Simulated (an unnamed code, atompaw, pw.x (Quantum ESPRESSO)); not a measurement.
Equation-of-state test of one PAW (atompaw) potential (aluminium)

```json
{"Element": "Al (Z = 13)", "Generator": "atompaw 4.2.0.5", "Type": "PAW", "Functional": "LDA (PW92)", "Relativity": "scalar-relativistic", "Frozen core": "[Ne]", "Valence charge": "3", "Reference configuration": "3s2 3p1", "Partial waves": "3s (bound): rc 2.34 bohr; 3s channel at -0.2 Ry: rc 2.34 bohr; 3p (bound): rc 2.68 bohr; 3p channel at 1.2 Ry: rc 2.68 bohr", "Local potential": "ultrasoft scheme with l = 2 at 0.5 Ry, radius 2.10 bohr", "Core correction": "smooth core density matched at 2.56 bohr", "Augmentation charge": "besselshape compensation charge, radius 2.56 bohr; PAW radius 2.68 bohr; waves and projectors: custom rrkj gramschmidtortho"}
```

Crystal test: bcc Al in pw.x 7.5, no spin, 14³ k-points, Fermi–Dirac smearing 0.01 Ry, cutoffs 40/400 Ry. The lattice is a test structure that the element need not adopt, and mesh and smearing are coarse.

pw.x input:

```
&control
  calculation='scf', prefix='x', pseudo_dir='./', outdir='./tmp', tstress=.true., disk_io='low'
/
&system
  ibrav=0, nat=1, ntyp=1, ecutwfc=40, ecutrho=400, nbnd=8,
  occupations='smearing', smearing='fd', degauss=0.01
/
&electrons
  conv_thr=1e-09, mixing_beta=0.4, electron_maxstep=70
/
ATOMIC_SPECIES
Al 1.0 Al.UPF
CELL_PARAMETERS angstrom
  -1.59470909 1.59470909 1.59470909
  1.59470909 -1.59470909 1.59470909
  1.59470909 1.59470909 -1.59470909
ATOMIC_POSITIONS crystal
Al 0.0000 0.0000 0.0000
K_POINTS automatic
14 14 14 0 0 0
```

```bash
pw.x < Al.scf.in > Al.scf.out
```

Problem. How does the run end?

Solution. It converges; the pressure is -1.62 GPa against 0.10 GPa from all-electron LAPW. This is a poor potential for the solid. The log shows:

```
Message from routine setup:
     using ibrav=0 with symmetry is DISCOURAGED, use correct ibrav instead
     lattice parameter (alat)  =       5.2196  a.u.
     unit-cell volume          =     109.4715 (a.u.)^3
     number of electrons       =         3.00
     number of Kohn-Sham states=            8
     kinetic-energy cutoff     =      40.0000  Ry
     charge density cutoff     =     400.0000  Ry
     scf convergence threshold =      1.0E-09
     Exchange-correlation= SLA PW NOGX NOGC
     number of k points=   104  Fermi-Dirac smearing, width (Ry)=  0.0100
     iteration #  1     ecut=    40.00 Ry     beta= 0.40
     total energy              =     -37.61145170 Ry
     estimated scf accuracy    <       0.00676243 Ry
     iteration #  2     ecut=    40.00 Ry     beta= 0.40
     total energy              =     -37.61044470 Ry
     estimated scf accuracy    <       0.00231534 Ry
     iteration #  3     ecut=    40.00 Ry     beta= 0.40
     negative rho (up, down):  1.606E-07 0.000E+00
     total energy              =     -37.61049911 Ry
     estimated scf accuracy    <       0.00000453 Ry
     iteration #  4     ecut=    40.00 Ry     beta= 0.40
     total energy              =     -37.61050090 Ry
     estimated scf accuracy    <       0.00000139 Ry
     iteration #  5     ecut=    40.00 Ry     beta= 0.40
     negative rho (up, down):  2.589E-07 0.000E+00
     total energy              =     -37.61050101 Ry
     estimated scf accuracy    <       0.00000004 Ry
     iteration #  6     ecut=    40.00 Ry     beta= 0.40
     negative rho (up, down):  2.611E-07 0.000E+00
     the Fermi energy is     7.8374 ev
!    total energy              =     -37.61050103 Ry
     estimated scf accuracy    <          3.7E-11 Ry
     smearing contrib. (-TS)   =      -0.00173170 Ry
     convergence has been achieved in   6 iterations
     negative rho (up, down):  2.611E-07 0.000E+00
          total   stress  (Ry/bohr**3)                   (kbar)     P=      -16.22
```

Cost: one of the runs behind this, made with atompaw, needed 2.1 s on one thread of Intel Xeon Platinum 8488C. Command: `atompaw < Al.input > Al.log`. The host was shared, so the time is rough.
